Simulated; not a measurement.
Level of theory: DFT PBE, scalar-relativistic, plane waves, PAW. All cells share a 420 eV cutoff and Γ-centred k meshes spaced at most about 0.3 Å⁻¹ (2π included). No spin polarisation in the final relaxations.

Temperature and zero-point effects are left out. All come from trial cells, and lower structures may exist. These are two-dimensional sheets: the third axis spans vacuum and isn't periodic.

Question: These unrelaxed guesses for SiSe₂ are each relaxed within their symmetry. Order them by the energy at which they end, lowest first.
A.

```
Si Se
1.0
     4.67281    0.00000    0.00000
     0.00000    7.43135    0.00000
     0.00000    0.00000   14.00000
Si Se
1 2
Direct
  0.50000 0.00000 0.50000
  0.73286 0.50000 0.50000
  0.26714 0.50000 0.50000
```

B.

```
Si Se
1.0
     3.55379    0.00000    0.00000
    -1.77690    3.07767    0.00000
     0.00000    0.00000   17.00000
Si Se
1 2
Direct
  0.00000 0.00000 0.50230
  0.66667 0.33333 0.57090
  0.33333 0.66667 0.42910
```

Answer: B (ends in p-3m1, 0 meV/atom), A (ends in pmmm, 0.37 eV/atom).

No dispersion correction is applied, so the spacing and binding between layers, chains or molecules are poorly described (pmmm), and this can change margins and order among such cells. Cells relaxed within their symmetry can be saddle points. Some candidate types were left out of the draw beforehand, so a known form may be missing.

Of two of the runs behind this (PBE cell relaxation; inputs of 3 atoms), the shorter needed 60 s of wall time and the longer 2.7 min, on one thread of Arm Neoverse V2. Launch command: `dft run input.yaml --threads 1 --pin off --max-ram 2560MiB --backend cpu --events-out ev --progress --plain --runs-dir out`. The hosts were shared, so the times are rough. The program was a development build.
